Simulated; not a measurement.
This script drives the Python package of the program (0.2.0).

The script, `li3ag.py`:
```python
# -*- coding: utf-8 -*-
import warnings

import dft as az
import numpy as np


def reo3(first, second, a):
    return (
        az.Lattice.cubic(a)
        .space_group(221)
        .atom(first, (0, 0, 0))
        .atom(second, (0.5, 0, 0))
    )


def fe3al(first, second, a):
    return (
        az.Lattice.fcc(a)
        .space_group(225)
        .atom(first, (0, 0, 0))
        .atom(second, (0.5, 0.5, 0.5))
        .atom(second, (0.25, 0.25, 0.25))
        .primitive()
    )


def solve(name, crystal, pressure=0.0):
    calc = (
        crystal.calculation()
        .functional("r2scan")
        .basis(650)
        .kpoints(spacing=0.3)
        .occupations("gaussian", width=0.1)
    )
    calc = calc.relax(force_tolerance=0.03, max_steps=60, cell=True, pressure=pressure)
    return calc.run(threads=1, backend="cpu")


def volume_per_atom(outcome):
    return abs(np.linalg.det(outcome.lattice.cell_ang)) / len(outcome.lattice.sites)

warnings.simplefilter("ignore", az.DeckWarning)

phases = {}
phases["ReO3"] = reo3("Ag", "Li", 4.4)
phases["Fe3Al"] = fe3al("Ag", "Li", 6.4)

pressures = [0, 20, 40, 60]
enthalpy, volume = {name: [] for name in phases}, {name: [] for name in phases}
for p in pressures:
    for name, crystal in phases.items():
        o = solve(name, crystal, pressure=p)
        volume[name].append(volume_per_atom(o))
        enthalpy[name].append(o.report["energy_sigma0_ev"] / len(o.lattice.sites) + p * volume[name][-1] / 160.21766)
gap = np.array(enthalpy["Fe3Al"]) - np.array(enthalpy["ReO3"])
rows = [(p, va, vb, 1000 * d) for p, va, vb, d in zip(pressures, volume["ReO3"], volume["Fe3Al"], gap)]
print("   P (GPa)  V ReO3 (A^3/atom)  V Fe3Al (A^3/atom)  H(Fe3Al) - H(ReO3) (meV/atom)")
for row in rows:
    print(f"{row[0]:10d}  {row[1]:17.3f}  {row[2]:18.3f}  {row[3]:+29.1f}")
crossings = [p0 - g0 * (p1 - p0) / (g1 - g0) for p0, p1, g0, g1 in zip(pressures, pressures[1:], gap, gap[1:]) if g0 * g1 < 0]
print("crossing near", [round(float(p), 1) for p in crossings], "GPa") if crossings else print("no crossing in this range")
```

It is started by `python li3ag.py`. Estimate its wall time and peak memory on 1 thread of Intel(R) Xeon(R) Platinum 8488C (Sapphire Rapids), with other jobs on the host.

It took about 2.3 min, with a peak of 0.88 GiB, for 8 runs of the engine.

Output of `python li3ag.py`:
```text
   P (GPa)  V ReO3 (A^3/atom)  V Fe3Al (A^3/atom)  H(Fe3Al) - H(ReO3) (meV/atom)
         0             32.898              16.746                         -424.4
        20             18.323              11.625                        -1592.5
        40             14.908               9.902                        -2307.1
        60             13.070               8.891                        -2875.7
no crossing in this range
```

At a fixed pressure a relaxation lowers the enthalpy F + PV, while F alone can rise. Only these two structures are compared, at zero temperature and with their symmetry kept; either may be hypothetical, and another phase may be lower than both. Differences under about 40 meV an atom lie within the error of mesh and functional. The cells are prototypes set up for this calculation and needn't exist.

(Lines on the test bed's own set-up are left out of the output.)
